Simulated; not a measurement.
## NaBeH₃, a slab in vacuum

```
Na Be H
1.0
     4.68564    0.00000    0.00000
    -2.35982   -4.05222    0.00000
     0.00000    0.00000   21.85988
Na Be H
3 3 9
Direct
  0.63810 0.41609 0.38884
  0.95984 0.09129 0.47576
  0.24125 0.68730 0.57640
  0.27453 0.74972 0.43809
  0.60863 0.37175 0.53359
  0.88613 0.02837 0.61116
  0.63322 0.99180 0.38885
  0.01930 0.63604 0.48789
  0.30482 0.26873 0.56610
  0.05690 0.91003 0.39403
  0.40654 0.53183 0.48970
  0.79471 0.33667 0.56087
  0.05378 0.38132 0.39003
  0.40588 0.01942 0.47807
  0.80428 0.76732 0.56456
```

Single point with a composed functional ({exchange: {rpw86: 0.62, b88: 0.38}, correlation: pbesol}), dipole correction along c with an applied field of -0.288 V/Å, no spin polarisation. Cutoff 420 eV, PAW datasets, 5×5×1 (shifted by 0.5, 0.5, 0 steps) k mesh, cold filling (width 0.0207 eV).

**Charges.** Bader charges in e: Na +0.83, Be +0.73 to +1.56, H -0.89 to -0.49. In the mean Be gives up most and H takes most.
**Electronic structure.** It is a metal, with about 4.4 states/eV a cell as the mean within 0.25 eV of the Fermi level, mostly H s (59 %) and Be s (24 %).
**Forces.** The largest is on Be5: 6.16 eV/Å, components (-4.90, -1.19, -3.53). It makes 175° with the line to a nearest neighbour, H12 at 1.13 Å, pointing away from it.

Origin: a slab in vacuum, so it need not be a known compound. Caveats: the exchange-correlation potential is rough where the density is thin; the k mesh is coarse if the cell is a metal; atoms or cell far from equilibrium; forces of this functional can be a tenth off on these datasets; stress is the mean over slab and vacuum.

The run behind this (15 atoms in its input) took 3.1 min on one thread (processor not recorded). The program was a development build.
